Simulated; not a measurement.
# Structure search for PrAs3Au2

Level of theory: DFT PBE, scalar-relativistic, plane waves, PAW, and for the lanthanide a 4f-in-core norm-conserving potential. All cells share a 660 eV cutoff and Γ-centred k meshes spaced at most about 0.3 Å⁻¹ (about 0.25 or finer for metals, 2π included). No spin polarisation.

Energies over the elements count from the elements' standard structures at the same level, with no fitted energy shifts.

These are static total energies at zero pressure. The comparison covers the computed candidates alone. Spin–orbit coupling, which can matter for Au, is left out. The reference form of As is held partly by dispersion forces, which this level lacks.

Invented guesses were relaxed alike, and ends that match in structure were merged. ΔE counts from the first row. Coordination counts As atoms around Au and Pr (those within 1.25 times the shortest such distance or 1.15 times the sum of covalent radii, 1.27 where that leaves under three; a plus sign parts nearer from farther groups; the shortest distance is added where it exceeds 1.18 times the sum of covalent radii; a slash parts the counts of unlike sites). The ends were matched against large subsets of the Crystallography Open Database and the Materials Project, so a missing match doesn't prove that a structure is unreported.

| # | reached from | type and space group | atoms | Å³/atom | coordination | ΔE (meV/atom) | gap on mesh (eV) | in databases |
| --- | --- | --- | --- | --- | --- | --- | --- | --- |
| 1 | Zr2As3S type (P4mm) | P4mm (No. 99) | 6 | 23.4 | Pr 4+4, Au 4/5 | 0 | 0.00 | no match |
| 2 | TmB2Ir3 type (P6/mmm) | P6/mmm (No. 191) | 6 | 22.2 | Pr 12, Au 6 | 30 | 0.00 | no match |
| 3 | random cell | P6/mmm (No. 191) | 6 | 40.8 | Pr 2, Au 6 from 4.2 Å | 542 | 0.00 | no match |

The lowest: Space group P4mm (No. 99), tetragonal, a = 4.270 Å, c = 7.716 Å. Pr is surrounded by 1 Au at 3.06 Å, 4 As at 3.26 Å, 4 Au at 3.30 Å and 4 As at 3.65 Å; As on a site of symmetry 2mm is surrounded by 4 Au at 2.68–2.73 Å, 4 As at 3.02 Å and 2 Pr at 3.65 Å; As on a site of symmetry 4mm is surrounded by 1 Au at 2.55 Å, 4 Pr at 3.26 Å and 4 Au at 3.54 Å; Au on its first site has 5 As at 2.55–2.68 Å and 4 Pr at 3.30 Å; Au on its second site has 4 As at 2.73 Å, 1 Pr at 3.06 Å and 4 As at 3.54 Å. Its energy over the elements is −0.22 eV/atom. Whether it is stable depends on the other phases of the system, which aren't compared here. An observed structure of this formula, if there is one, may be missing.

```
CELL_PARAMETERS angstrom
4.26957 0.00000 0.00000
0.00000 4.26957 0.00000
0.00000 0.00000 7.71565
ATOMIC_POSITIONS crystal
Pr 0.00000 0.00000 0.60219
As 0.50000 0.00000 0.98600
As 0.00000 0.50000 0.98600
As 0.50000 0.50000 0.44449
Au 0.50000 0.50000 0.77555
Au 0.00000 0.00000 0.20575
```

The second: Space group P6/mmm (No. 191), hexagonal, a = 5.874 Å, c = 4.452 Å. Pr has 6 Au at 3.39 Å and 12 As at 3.69 Å; around As lie 4 Au at 2.80 Å, 4 As at 2.94 Å and 4 Pr at 3.69 Å; Au is surrounded by 6 As at 2.80 Å, 3 Au at 3.39 Å and 3 Pr at 3.39 Å. Counting As atoms around Au and Pr, the first has Pr 4+4, Au 4/5 and the second has Pr 12, Au 6. Cells relaxed within their symmetry can be saddle points. Some structure types and database cells were kept out of the candidates from the start, so a known form may be missing.

The lanthanide is trivalent by construction, without f bands, f moments or other valences. The reference runs of the other elements, and any phases without the lanthanide, used 420 eV, which shifts energies against them by under 10 meV/atom. The lanthanide's reference is the lowest of its hcp, dhcp and fcc cells.
